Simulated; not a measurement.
The calculation used DFT PBE, scalar-relativistic, plane waves, PAW. Cutoff 420 eV, Γ-centred meshes of about 0.25 Å⁻¹ or finer for metals and 0.3 Å⁻¹ for insulators (2π included), Gaussian smearing. No spin polarisation.

Temperature and zero-point effects are left out.

Compare these two cells of Li₂B₃, each relaxed at this level.

1.

```xyz
10
Lattice="0.0000 3.8023 4.2844 2.4570 0.0000 4.2844 2.4570 3.8023 0.0000" Properties=species:S:1:pos:R:3 pbc="T T T"
Li    3.6855    5.7034    6.4266
Li    1.2285    1.9011    2.1422
Li    2.4570    6.0207    4.2844
Li    2.4570    1.5838    4.2844
B     3.3957    3.8023    3.4124
B     3.3957    3.8023    5.1565
B     1.5184    3.8023    5.1565
B     1.5184    3.8023    3.4124
B     2.4570    3.8023    6.8212
B     2.4570    3.8023    1.7476
```

2.

```xyz
5
Lattice="3.4438 0.0000 0.0000 -1.7219 2.9824 0.0000 0.0000 0.0000 6.4597" Properties=species:S:1:pos:R:3 pbc="T T T"
Li    0.0000    0.0000    1.7451
Li    0.0000    0.0000    4.7146
B     1.7219    0.0000    3.2298
B    -0.8609    1.4912    3.2298
B     0.8609    1.4912    3.2298
```

Question: Which would you expect to be lower, and how large is the difference?

Answer: Cell 1 is lower, by 18 meV/atom. Cell 1 has space group Fmmm (No. 69), 8.0 Å³/atom and no gap on its mesh; cell 2 has space group P6/mmm (No. 191), 13.3 Å³/atom and no gap. Counting B atoms around Li (those within 1.25 times the shortest such distance or 1.15 times the sum of covalent radii; a slash parts the counts of unlike sites), cell 1 has Li 8/10 and cell 2 has Li 6. Cell 1 and cell 2 both hold B–B nets. Even the lower one lies +0.09 eV/atom against the reference forms of the elements (uncorrected), so neither is stable at this level. In cell 1, Li on a site of symmetry 222 is surrounded by 8 B at 2.30 Å and 6 Li at 2.46–2.49 Å; Li on a site of symmetry m2m is surrounded by 6 B at 2.36 Å, 6 Li at 2.49–2.54 Å and 4 B at 2.56 Å; B on a site of symmetry m has 2 B at 1.74–1.75 Å, 2 B at 1.88–1.91 Å, 4 Li at 2.30–2.36 Å, 2 Li at 2.56 Å and 2 B at 2.56–2.61 Å; 1 more site not described. In cell 2, Li has 6 B at 2.27 Å; B has 4 B at 1.72 Å and 4 Li at 2.27 Å. Both come from trial cells of a structure search, whose lowest cell (C2/m, 10.8 Å³/atom) lies 171 meV/atom below the lower of the two.

For metals, differences of a few meV/atom aren't resolved. No dispersion correction is applied, so the spacing and binding between layers, chains or molecules are poorly described (P6/mmm), and this can change margins and order among such cells. Cells relaxed within their symmetry can be saddle points. Some structure types and database cells were kept out of the candidates from the start, so a known form may be missing.

Run times: 3 of the runs behind this (PBE cell relaxation; inputs of 5 to 10 atoms) took 20 s to 4.8 min of wall time each, on one thread of Arm Neoverse V1. Launch command: `dft run input.yaml --threads 1 --pin off --max-ram 2560MiB --backend cpu --events-out ev --progress --plain --runs-dir out`. The hosts were shared, so the times are rough. The program was a development build.
